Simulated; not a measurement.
**Structures of Sc3Ge: which is lowest?**

Plane-wave DFT with scalar-relativistic PAW potentials, cutoff 420 eV, Γ-centred meshes chosen by cell and gap, Gaussian smearing with energies taken to zero width. Every cell was relaxed (cell and atoms) in a run of its own, within the symmetry of its start. Functional: PBE.

Relaxed structures (starts from databases or built by putting these elements on another compound's sites):
A. Pm-3m, 4 atoms in the computed cell, a = 4.350 Å; sites (symmetry × multiplicity) Sc 4/mm.m × 3, Ge m-3m × 1; start: built
B. P6_3/mmc, 8 atoms in the computed cell, a = 4.768 Å, c = 8.754 Å; sites (symmetry × multiplicity) Sc -6m2 × 2 + 3m. × 4, Ge -6m2 × 2; start: built

**Question.** Rank them by energy. Could pressure change the order?

**Answer.**
| structure | group | E − E(lowest) (meV/atom) | V (Å³/atom) | gap on mesh (eV) |
| --- | --- | --- | --- | --- |
| A | Pm-3m | 0.0 | 20.58 | 0.00 |
| B | P6_3/mmc | 69 | 21.54 | 0.00 |

A is lowest, 69 meV/atom under B. The lowest is also the densest of these, so pressure wouldn't bring one of the others in at first order. Other structures may lie lower than all of these, and vibrations aren't counted.

Of two timed runs behind this (PBE cell relaxation; inputs of 4 to 8 atoms), the shorter took 35 s of wall time and the longer 4 min, on one thread of Arm Neoverse V1. Launch command: `dft run input.yaml --threads 1 --pin off --max-ram 2560MiB --backend cpu --events-out ev --progress --plain --runs-dir out`. The hosts were shared, and the program was a development build.
